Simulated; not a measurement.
## RhO2, a known structure type with other elements, at an estimated volume

```
Rh O
1.0
     4.54546    0.00000    0.00000
     0.00000    4.54546    0.00000
     0.00000    0.00000    2.98797
Rh O
2 4
Direct
  0.00000 0.00000 0.00000
  0.50000 0.50000 0.50000
  0.30400 0.30400 0.00000
  0.69600 0.69600 0.00000
  0.80400 0.19600 0.50000
  0.19600 0.80400 0.50000
```

Single point with PBEsol, with U_eff = 3.33 eV on Rh d (all-electron-ortho-atomic projectors), spin-orbit coupling. Cutoff 420 eV, PAW datasets, 4×4×6 Γ-centred k mesh, fermi-dirac filling (width 0.024 eV).

The state carries no moments; the state need not be the lowest.

Stress: The pressure is 2.2 GPa (compression positive), so with the atoms held at these fractions the cell would first expand. The principal stresses -2.3, -2.3, 11.1 GPa differ, so its shape would change too.
Electronic structure: It is a metal, with about 3.7 states/eV a cell as the mean within 0.25 eV of the Fermi level, mostly O p (59 %) and Rh d (39 %).
Forces: The largest is on O3 (and as large on other atoms): 0.12 eV/Å, components (-0.09, -0.09, 0.00). It makes 0° with the line to a nearest neighbour, Rh1 at 1.95 Å, pointing towards it.
Charges: Bader charges in e: Rh +1.58, O -0.79. In the mean Rh gives up most and O takes most.

Origin: a known structure type with other elements, at an estimated volume, so it need not be a known compound. Caveats: started without moments under time reversal, so no moment could form; the k mesh is coarse if the cell is a metal.

Cost: the run behind this (6 atoms in its input) took 70 s of wall time on 2 threads (processor not recorded). The program was a development build.
